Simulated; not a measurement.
**Li₂H₃: competing structures**

These are results of DFT PBE, scalar-relativistic, plane waves, PAW, not measurements. All cells share a 420 eV cutoff and Γ-centred k meshes spaced at most about 0.3 Å⁻¹ (about 0.25 or finer for metals, 2π included). No spin polarisation.

Formation energies are uncorrected and refer to the elements' standard structures at the same level (H₂ as a molecule).

Temperature and zero-point effects are left out. Only the structures computed here compete, so a lower one can exist. For metals, differences of a few meV/atom aren't resolved. With hydrogen, zero-point motion can shift formation energies by some tens of meV/atom.

Invented guesses were relaxed alike, and ends that match in structure were merged. ΔE counts from the first row. Coordination counts H atoms around Li (those within 1.25 times the shortest such distance or 1.15 times the sum of covalent radii; a plus sign parts nearer from farther groups; a slash parts the counts of unlike sites). The ends were matched against large subsets of the Crystallography Open Database and the Materials Project, so a missing match doesn't prove that a structure is unreported.

```
#                                        reached from  type and space group  atoms  Å³/atom  coordination  ΔE (meV/atom)  gap on mesh (eV)  in databases
1                        random cell without symmetry            Pm (No. 6)      5      8.0    Li 5+2/6+1              0              0.00      no match
2  a relaxed cell, shaken at random and relaxed again         Amm2 (No. 38)      5      7.4        Li 5/8              4              0.00      no match
3                     A-type sesquioxide type (P-3m1)       P-3m1 (No. 164)      5      7.3          Li 8             49              0.00      no match
4                                  Ba2Bi3 type (Immm)         Immm (No. 71)      5      7.1        Li 4+4            131              0.00      no match
5                                Zr3Ga2 type (P4/mbm)      P4/mbm (No. 127)     10      7.6          Li 8            168              0.00      no match
6                                  Mg3P2 type (Pn-3m)       Pn-3m (No. 224)     10      8.5          Li 6            198              0.00      no match
```

The first two are tied within the noise. The first: Space group Pm (No. 6), monoclinic, a = 3.288 Å, b = 3.940 Å, c = 3.417 Å, β = 116.1°. Around Li on its first site lie 6 H at 1.83–1.97 Å and 2 H at 2.28–2.37 Å; around Li on its second site lie 5 H at 1.97–2.01 Å and 2 H at 2.44 Å; H on its first site is surrounded by 1 H at 1.04 Å, 2 Li at 1.83–1.85 Å, 2 Li at 2.01 Å and 1 Li at 2.37 Å; H on its second site has 5 Li at 1.97–1.98 Å; around H on its third site lie 1 H at 1.04 Å, 2 Li at 1.84–1.89 Å and 1 Li at 2.28 Å. Its energy over the elements is −0.05 eV/atom. A negative formation energy is needed for stability but isn't enough: competing phases decide. An observed structure of this formula, if there is one, may be missing.

Space group Pm (No. 6). a = 3.288 Å, b = 3.940 Å, c = 3.417 Å, α = 90.00°, β = 116.06°, γ = 90.00°
```csv
atom,site,symmetry,x,y,z
Li,1a,m,0.2804,0.0000,0.8904
Li,1b,m,0.9517,0.5000,0.2571
H,1a,m,0.8724,0.0000,0.3164
H,1b,m,0.2866,0.5000,0.8975
H,1a,m,0.6671,0.0000,0.4763
```

The second: Space group Amm2 (No. 38), orthorhombic, a = 3.933 Å, b = 2.980 Å, c = 6.353 Å. Li on its first site is surrounded by 2 H at 1.79–1.81 Å and 6 H at 1.97–2.03 Å; Li on its second site is surrounded by 5 H at 1.93–1.97 Å; around H on its first site lie 2 H at 1.55 Å, 1 Li at 1.79 Å and 2 Li at 2.03 Å; H on its second site is surrounded by 5 Li at 1.93–1.97 Å; 1 more site not described. Counting H atoms around Li, the first has Li 5+2/6+1 and the second has Li 5/8. Cells relaxed within their symmetry can be saddle points.

```xyz
5
Lattice="3.9334 0.0000 0.0000 0.0000 1.4901 3.1767 0.0000 -1.4901 3.1767" Properties=species:S:1:pos:R:3 pbc="T T T"
Li    1.9667    0.0000    2.1783
Li    0.0000    0.0000    4.0454
H     1.9667    0.0000    0.3840
H     0.0000    0.0000    2.1172
H     1.9667    0.0000    3.9864
```
